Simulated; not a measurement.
# FeBiO3: the cost of one run

Program: an electronic-structure code. Level of theory: DFT PBE+U (U_eff = 4 eV on Fe 3d), scalar-relativistic, plane waves, PAW. These are calculated values, not measurements.

**1. Starting point**

Symmetry: R3c, No. 161, trigonal system. Conventional cell: a = 5.588 Å, b = 5.588 Å, c = 13.867 Å, α = 90.00°, β = 90.00°, γ = 120.00°. Fe (site symmetry 3) is surrounded by 6 O at 1.94 to 2.12 Å. Around Bi (site symmetry 3) lie 6 O at 2.31 to 2.52 Å. O (site symmetry 1) has 2 Fe at 1.94 to 2.12 Å and 2 Bi at 2.31 to 2.52 Å as nearest neighbours.

Structure file:

```xyz
10
Lattice="2.7938 1.6130 4.6223 -2.7938 1.6130 4.6223 0.0000 -3.2260 4.6223" Properties=species:S:1:pos:R:3 pbc="T T T"
Fe    0.0000    0.0000    3.0674
Fe    0.0000    0.0000   10.0009
Bi    0.0000    0.0000    0.0000
Bi    0.0000    0.0000    6.9335
O    -0.3520   -1.5549    8.6109
O     1.5226    0.4726    8.6109
O    -1.1706    1.0823    8.6109
O     1.1706   -2.1437    6.2998
O    -2.4418    0.0581    6.2998
O     1.2712    2.0856    6.2998
```

Starting moments: Fe 5.00 μB.

**2. First run, at the start cell**

File input.yaml:

```yaml
crystal:
  lattice:
    - [2.7938, 1.6130011821, 4.6223333333]
    - [-2.7938, 1.6130011821, 4.6223333333]
    - [0.0, -3.2260023641, 4.6223333333]
  atoms:
    - { symbol: Fe, position: [0.2212, 0.2212, 0.2212], spin: 5.0 }
    - { symbol: Fe, position: [0.7212, 0.7212, 0.7212], spin: 5.0 }
    - { symbol: Bi, position: [0.0, 0.0, 0.0] }
    - { symbol: Bi, position: [0.5, 0.5, 0.5] }
    - { symbol: O, position: [0.3973, 0.5233, 0.9423] }
    - { symbol: O, position: [0.9423, 0.3973, 0.5233] }
    - { symbol: O, position: [0.5233, 0.9423, 0.3973] }
    - { symbol: O, position: [0.4423, 0.0233, 0.8973] }
    - { symbol: O, position: [0.0233, 0.8973, 0.4423] }
    - { symbol: O, position: [0.8973, 0.4423, 0.0233] }
basis:
  ecutwfc: 420
  ecutrho_ratio: 4
kpoints:
  mp_grid: { grid: [3, 3, 3] }
hamiltonian:
  xc: pbe
  hubbard: { sites: [{ species: Fe, l: d, u_eff: 4.0 }] }
scf:
  occupations: { method: gaussian, width: 0.05 }
output:
  forces: true
  stress: true
  eigenvalues: true
  populations: true
  hubbard: { sites: [{ species: Fe, l: d }] }
magnetization:
  spin_polarized: true
```

Started as:

```
> dft run input.yaml --threads 4 --pin off --max-ram 10240MiB --backend cpu --events-out ev --progress --plain --runs-dir out
```

**Question.** How long does this run take on 4 threads of AMD EPYC 9R14 (Zen 4), shared host, and how much memory does it need?

About 5.6 s, with a peak of 0.6 GiB.
